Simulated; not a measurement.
**Li: one cell under several functionals**

Aim: hold the geometry of Li and change the functional (LDA, PBEsol, r²SCAN), with LAPW and PAW, to see how pressure and electronic structure move. Some runs scale the volume too.

Method: DFT, scalar-relativistic, functionals as named in each step.

1 further run of the same task is left out (set aside as unsound or not needed).

### Step 1. The starting structure

The structure is hexagonal, space group P6_3/mmc (No. 194). Conventional cell: a = 3.054 Å, b = 3.054 Å, c = 4.995 Å, α = 90.00°, β = 90.00°, γ = 120.00°. Li (site symmetry -6m2) has 12 Li at 3.05 to 3.06 Å as nearest neighbours.

As a file:

```cif
data_structure
_symmetry_space_group_name_H-M 'P6_3/mmc'
_symmetry_Int_Tables_number 194
_cell_length_a 3.0544
_cell_length_b 3.0544
_cell_length_c 4.9952
_cell_angle_alpha 90.000
_cell_angle_beta 90.000
_cell_angle_gamma 120.000
_cell_volume 40.36
loop_
_atom_site_label
_atom_site_type_symbol
_atom_site_symmetry_multiplicity
_atom_site_Wyckoff_symbol
_atom_site_fract_x
_atom_site_fract_y
_atom_site_fract_z
_atom_site_occupancy
Li1 Li 2 c 0.33333 0.66667 0.25000 1
```

The file gives the conventional cell by its symmetry; the runs use the cell typed in the input.

Atoms are numbered in the order of the input: Li1, Li2.

### Step 2. LDA, LAPW

Contents of input.yaml:

```yaml
crystal:
  lattice:
    - [3.0544211454, 0.0, 0.0]
    - [-1.5272105727, 2.6452063058, 0.0]
    - [0.0, 0.0, 4.9952014092]
  atoms:
    - { symbol: Li, position: [0.3333333333, 0.6666666667, 0.25] }
    - { symbol: Li, position: [0.6666666667, 0.3333333333, 0.75] }
kpoints:
  mp_grid: { grid: [16, 16, 9] }
  band_path:
    path:
      - [0.0, 0.0, 0.0]
      - [0.5, 0.0, 0.0]
      - [0.3333333333, 0.3333333333, 0.0]
      - [0.0, 0.0, 0.0]
      - [0.0, 0.0, 0.5]
      - [0.5, 0.0, 0.5]
      - [0.3333333333, 0.3333333333, 0.5]
      - [0.0, 0.0, 0.5]
      - [0.5, 0.0, 0.5]
    npoints: 5
scf:
  occupations: { method: fermi_dirac, width: 0.05 }
hamiltonian:
  xc: lda
  pseudopotentials: { kind: all_electron, lapw: { basis_error: 0.00025 } }
output:
  forces: true
  stress: true
  eigenvalues: true
```

The run is started by

```bash
dft run input.yaml --threads 1 --pin off --max-ram 2048MiB --backend cpu --events-out ev --progress --plain --runs-dir out
```

The program printed (excerpt; [...] marks lines left out):

```text
LAPW: plane waves up to 4.793 Å⁻¹, error target 2.5e-4 eV per atom; small_component_spin mean_spin; Li in spheres of 1.527 Å, 3 of its electrons in bands, Dirac shells []
[...]
Pseudopotentials: kind: all_electron
Pseudopotential: Li, LAPW, valence charge 3, Koelling and Harmon's equation, gaussian nucleus
Functional definition: SPW92
[...]
Crystal: 2 atoms, lattice volume = 40.359 Å³
Basis set: ecut = 87.54029769911321 eV, 73 PW (Γ), exchange–correlation at level 2
Bands: 7, of which v1, the nominal top of the filled ones, is band 3 counted from 1 (2 counted from 0)
Symmetry: 24 space group operations
Space group: P63/mmc (ITA 194), of the structure as read, at distance tolerance 3.4e-5 Å
k-points: 150 of 2304
[...]
SCF iter   1: F=—  HF=-403.296345 eV  |F-HF|=—  |Δ(HF+E_count)|=         —  Δρ=1.67e-3  dr2=1.21e-3  ethr=2.02e-5  ⟨swp⟩=4.5  Hψ=9667  notcnv=0
[...]
SCF iter   4: F=-403.294042 eV  HF=-403.294042 eV  |F-HF|=1.63e-8  |Δ(HF+E_count)|=   6.09e-6  Δρ=6.47e-6  dr2=2.24e-8  ethr=2.88e-7  ⟨swp⟩=2.0  Hψ=3565  notcnv=0
[...]
NSCF: frozen V_eff on 41 k-points
SCF converged after 4 iterations
Free energy (F): -403.294042 eV
[...]
E sigma→0 (E₀):  -403.290505 eV
Entropy (-TS):   -0.007074 eV (-3.537 meV/atom)
Fermi energy:    0.803480 eV
[...]
--- Forces (eV/Å), atoms counted from 1 ---
  atom   1  Li     0.00000000     0.00000000     0.00000000
  atom   2  Li    -0.00000000    -0.00000000    -0.00000000
[...]
--- Stress (GPa, compression-positive) ---
       -0.850599      -0.000000       0.000000
        0.000000      -0.850599      -0.000000
        0.000000      -0.000000      -0.819245
  P = ⅓ Tr σ = -0.8401 GPa (-8.401 kbar)
--- Band table (eV; the first three rows and the last of 150) ---
  k-point 0: bands = ["-44.8258", "-44.8055", "-2.7048", "0.7716", "3.7546", "13.1168", "13.1168"]
[...]
```

Wall time 3.7 s (1 thread of Intel Xeon Platinum 8488C (Sapphire Rapids), shared host).

In short: pressure -0.84 GPa; no gap.

### Step 3. LDA, PAW

input.yaml: that of step 2 with these lines changed.

```diff
@@ -26,3 +26,3 @@
   xc: lda
-  pseudopotentials: { kind: all_electron, lapw: { basis_error: 0.00025 } }
+  pseudopotentials: { kind: paw }
 output:
@@ -31 +31,6 @@
   eigenvalues: true
+  efg: { contact_densities: true }
+  write_density: true
+  write_potential: true
+  elf: true
+  volumetric_format: npy
```

The run is started by

```bash
dft run input.yaml --threads 1 --pin off --max-ram 2048MiB --backend cpu --events-out ev --progress --plain --runs-dir out
```

The program printed (excerpt; [...] marks lines left out):

```text
[...]
Pseudopotentials: kind: paw
Pseudopotential: Li, paw, valence charge 3, recommended cutoff 420 eV (normal)
[... 1 set-up line as earlier in the session ...]
[...]
Crystal: 2 atoms, lattice volume = 40.359 Å³
Basis set: ecut = 420 eV, 785 PW (Γ)
Bands: 7, of which v1, the nominal top of the filled ones, is band 3 counted from 1 (2 counted from 0)
[... 2 set-up lines as earlier in the session ...]
k-points: 150 of 2304
[...]
SCF iter   1: F=—  HF=-403.292163 eV  |F-HF|=—  |Δ(HF+E_count)|=         —  Δρ=4.45e-3  dr2=2.17e-3  ethr=1.77e-3  ⟨swp⟩=3.0  Hψ=7136  notcnv=0
[...]
SCF iter   6: F=-403.283334 eV  HF=-403.283334 eV  |F-HF|=1.71e-13  |Δ(HF+E_count)|=  2.96e-12  Δρ=7.35e-9  dr2=2.08e-14  ethr=1.00e-12  ⟨swp⟩=2.8  Hψ=3534  notcnv=0
[...]
NSCF: frozen V_eff on 41 k-points
SCF converged after 6 iterations
[...]
Entropy (-TS):   -0.007077 eV (-3.538 meV/atom)
Fermi energy:    0.915065 eV
[...]
--- Forces (eV/Å), atoms counted from 1 ---
  atom   1  Li     0.00000000     0.00000000    -0.00000000
  atom   2  Li     0.00000000    -0.00000000     0.00000000
[...]
--- Stress (GPa, compression-positive) ---
       -0.857478      -0.000000       0.000000
        0.000000      -0.857478      -0.000000
        0.000000      -0.000000      -0.825990
  P = ⅓ Tr σ = -0.8470 GPa (-8.470 kbar)
--- PAW observables at the nuclei: V_zz in 10²¹ V/m², potentials from the cell's mean, atoms counted from 1 ---
  atom   1  Li V_zz =    -0.000161   η = 0.0000   by run symmetry: allowed
            electrostatic potential = -160.089280 V   contact ρ = 91.663264 e/Å³
  atom   2  Li V_zz =    -0.000161   η = 0.0000   by run symmetry: allowed
            electrostatic potential = -160.089280 V   contact ρ = 91.663264 e/Å³
--- Band table (eV; the first three rows and the last of 150) ---
  k-point 0: bands = ["-44.6817", "-44.6613", "-2.5925", "0.8826", "3.8685", "13.2239", "13.2239"]
[...]
```

Run time: 3.9 s. Hardware: 1 thread of Intel Xeon Platinum 8488C (Sapphire Rapids), shared host.

Read from it: pressure -0.85 GPa; no gap.

### Step 4. LDA, LAPW, volume × 1.04

Contents of input.yaml:

```yaml
crystal:
  lattice:
    - [3.0946155067, 0.0, 0.0]
    - [-1.5473077534, 2.6800156438, 0.0]
    - [0.0, 0.0, 5.0609352817]
  atoms:
    - { symbol: Li, position: [0.3333333333, 0.6666666667, 0.25] }
    - { symbol: Li, position: [0.6666666667, 0.3333333333, 0.75] }
kpoints:
  mp_grid: { grid: [16, 16, 9] }
scf:
  occupations: { method: fermi_dirac, width: 0.05 }
hamiltonian:
  xc: lda
  pseudopotentials: { kind: all_electron, lapw: { basis_error: 0.00025 } }
output:
  forces: true
  stress: true
  eigenvalues: true
```

The run is started by

```bash
dft run input.yaml --threads 1 --pin off --max-ram 2048MiB --backend cpu --events-out ev --progress --plain --runs-dir out
```

The program printed (excerpt; [...] marks lines left out):

```text
LAPW: plane waves up to 4.697 Å⁻¹, error target 2.5e-4 eV per atom; small_component_spin mean_spin; Li in spheres of 1.547 Å, 3 of its electrons in bands, Dirac shells []
[...]
[... 3 set-up lines as earlier in the session ...]
[...]
Crystal: 2 atoms, lattice volume = 41.973 Å³
Basis set: ecut = 84.06408287111351 eV, 73 PW (Γ), exchange–correlation at level 2
Bands: 7, of which v1, the nominal top of the filled ones, is band 3 counted from 1 (2 counted from 0)
[... 1 set-up line as earlier in the session ...]
Space group: P63/mmc (ITA 194), of the structure as read, at distance tolerance 3.5e-5 Å
k-points: 150 of 2304
[...]
SCF iter   1: F=—  HF=-403.285388 eV  |F-HF|=—  |Δ(HF+E_count)|=         —  Δρ=1.58e-3  dr2=1.14e-3  ethr=1.92e-5  ⟨swp⟩=4.4  Hψ=9471  notcnv=0
[...]
SCF iter   4: F=-403.283261 eV  HF=-403.283261 eV  |F-HF|=1.60e-8  |Δ(HF+E_count)|=   6.28e-6  Δρ=6.08e-6  dr2=2.08e-8  ethr=2.80e-7  ⟨swp⟩=2.0  Hψ=3626  notcnv=0
[...]
SCF converged after 4 iterations
Free energy (F): -403.283261 eV
[...]
E sigma→0 (E₀):  -403.279664 eV
Entropy (-TS):   -0.007194 eV (-3.597 meV/atom)
Fermi energy:    0.689044 eV
[...]
--- Forces (eV/Å), atoms counted from 1 ---
  atom   1  Li     0.00000000    -0.00000000     0.00000000
  atom   2  Li    -0.00000000     0.00000000    -0.00000000
[...]
--- Stress (GPa, compression-positive) ---
       -1.290393       0.000000       0.000000
        0.000000      -1.290393      -0.000000
        0.000000      -0.000000      -1.270132
  P = ⅓ Tr σ = -1.2836 GPa (-12.836 kbar)
--- Band table (eV; the first three rows and the last of 150) ---
  k-point 0: bands = ["-45.0091", "-44.9917", "-2.7720", "0.6734", "3.5112", "12.6675", "12.6675"]
[...]
```

Wall time 5.3 s (1 thread of Intel Xeon Platinum 8488C (Sapphire Rapids), shared host).

Read from it: pressure -1.28 GPa; no gap.

### Step 5. LDA, PAW, volume × 1.04

input.yaml: that of step 4 with these lines changed.

```diff
@@ -14,3 +14,3 @@
   xc: lda
-  pseudopotentials: { kind: all_electron, lapw: { basis_error: 0.00025 } }
+  pseudopotentials: { kind: paw }
 output:
@@ -19 +19,2 @@
   eigenvalues: true
+  efg: { contact_densities: true }
```

The run is started by

```bash
dft run input.yaml --threads 1 --pin off --max-ram 2048MiB --backend cpu --events-out ev --progress --plain --runs-dir out
```

The program printed (excerpt; [...] marks lines left out):

```text
[...]
[... 3 set-up lines as earlier in the session ...]
[...]
Crystal: 2 atoms, lattice volume = 41.973 Å³
Basis set: ecut = 420 eV, 809 PW (Γ)
Bands: 7, of which v1, the nominal top of the filled ones, is band 3 counted from 1 (2 counted from 0)
[... 2 set-up lines as earlier in the session ...]
k-points: 150 of 2304
[...]
SCF iter   1: F=—  HF=-403.281285 eV  |F-HF|=—  |Δ(HF+E_count)|=         —  Δρ=4.35e-3  dr2=2.15e-3  ethr=1.77e-3  ⟨swp⟩=3.0  Hψ=7126  notcnv=0
[...]
SCF iter   6: F=-403.272501 eV  HF=-403.272501 eV  |F-HF|=1.14e-13  |Δ(HF+E_count)|=  5.00e-12  Δρ=6.69e-9  dr2=1.67e-14  ethr=1.00e-12  ⟨swp⟩=1.1  Hψ=2737  notcnv=0
[...]
SCF converged after 6 iterations
Free energy (F): -403.272501 eV
[...]
E sigma→0 (E₀):  -403.268903 eV
Entropy (-TS):   -0.007197 eV (-3.598 meV/atom)
Fermi energy:    0.796349 eV
[...]
--- Forces (eV/Å), atoms counted from 1 ---
  atom   1  Li     0.00000000    -0.00000000    -0.00000000
  atom   2  Li     0.00000000     0.00000000     0.00000000
[...]
--- Stress (GPa, compression-positive) ---
       -1.296814       0.000000       0.000000
        0.000000      -1.296814      -0.000000
        0.000000      -0.000000      -1.276454
  P = ⅓ Tr σ = -1.2900 GPa (-12.900 kbar)
--- PAW observables at the nuclei: V_zz in 10²¹ V/m², potentials from the cell's mean, atoms counted from 1 ---
  atom   1  Li V_zz =    -0.000376   η = 0.0000   by run symmetry: allowed
            electrostatic potential = -159.885129 V   contact ρ = 91.644691 e/Å³
  atom   2  Li V_zz =    -0.000376   η = 0.0000   by run symmetry: allowed
            electrostatic potential = -159.885129 V   contact ρ = 91.644691 e/Å³
--- Band table (eV; the first three rows and the last of 150) ---
  k-point 0: bands = ["-44.8692", "-44.8518", "-2.6640", "0.7802", "3.6207", "12.7705", "12.7705"]
[...]
```

Wall time 2.9 s (1 thread of Intel Xeon Platinum 8488C (Sapphire Rapids), shared host).

Read from it: pressure -1.29 GPa; no gap.

### Step 6. PBEsol, LAPW

Contents of input.yaml:

```yaml
crystal:
  lattice:
    - [3.0544211454, 0.0, 0.0]
    - [-1.5272105727, 2.6452063058, 0.0]
    - [0.0, 0.0, 4.9952014092]
  atoms:
    - { symbol: Li, position: [0.3333333333, 0.6666666667, 0.25] }
    - { symbol: Li, position: [0.6666666667, 0.3333333333, 0.75] }
kpoints:
  mp_grid: { grid: [16, 16, 9] }
  band_path:
    path:
      - [0.0, 0.0, 0.0]
      - [0.5, 0.0, 0.0]
      - [0.3333333333, 0.3333333333, 0.0]
      - [0.0, 0.0, 0.0]
      - [0.0, 0.0, 0.5]
      - [0.5, 0.0, 0.5]
      - [0.3333333333, 0.3333333333, 0.5]
      - [0.0, 0.0, 0.5]
      - [0.5, 0.0, 0.5]
    npoints: 5
scf:
  occupations: { method: fermi_dirac, width: 0.05 }
hamiltonian:
  xc: pbesol
  pseudopotentials: { kind: all_electron, lapw: { basis_error: 0.00025 } }
output:
  forces: true
  stress: true
  eigenvalues: true
```

The run is started by

```bash
dft run input.yaml --threads 1 --pin off --max-ram 2048MiB --backend cpu --events-out ev --progress --plain --runs-dir out
```

The program printed (excerpt; [...] marks lines left out):

```text
LAPW: plane waves up to 4.791 Å⁻¹, error target 2.5e-4 eV per atom; small_component_spin mean_spin; Li in spheres of 1.527 Å, 3 of its electrons in bands, Dirac shells []
[...]
[... 2 set-up lines as earlier in the session ...]
Functional definition: PBEsol
[...]
Crystal: 2 atoms, lattice volume = 40.359 Å³
Basis set: ecut = 87.4471252323292 eV, 73 PW (Γ), exchange–correlation at level 2
Bands: 7, of which v1, the nominal top of the filled ones, is band 3 counted from 1 (2 counted from 0)
[... 2 set-up lines as earlier in the session ...]
k-points: 150 of 2304
[...]
SCF iter   1: F=—  HF=-406.010158 eV  |F-HF|=—  |Δ(HF+E_count)|=         —  Δρ=1.69e-3  dr2=1.27e-3  ethr=2.12e-5  ⟨swp⟩=4.5  Hψ=9639  notcnv=0
[...]
the search or the solves at the SCF's close seem to have found levels that the self-consistency loop had missed (the run counts 1). By its estimate they hold under 1e-12 electrons; where the run keeps them, the occupations were computed again with them
NSCF: frozen V_eff on 41 k-points
SCF converged after 4 iterations
Free energy (F): -406.007727 eV
[...]
E sigma→0 (E₀):  -406.004247 eV
Entropy (-TS):   -0.006959 eV (-3.480 meV/atom)
Fermi energy:    0.915003 eV
[...]
--- Forces (eV/Å), atoms counted from 1 ---
  atom   1  Li     0.00000000     0.00000000     0.00000000
  atom   2  Li    -0.00000000    -0.00000000    -0.00000000
[...]
--- Stress (GPa, compression-positive) ---
       -0.001954      -0.000000       0.000000
       -0.000000      -0.001954      -0.000000
        0.000000      -0.000000       0.026817
  P = ⅓ Tr σ = 0.0076 GPa (0.076 kbar)
--- Band table (eV; the first three rows and the last of 150) ---
  k-point 0: bands = ["-45.0283", "-45.0091", "-2.6486", "0.8955", "3.8403", "13.4753", "13.4753"]
[...]
```

It took 4.5 s on 1 thread of Intel Xeon Platinum 8488C (Sapphire Rapids), shared host.

Read from it: pressure 0.01 GPa; no gap.

[end of part 1 of 2]
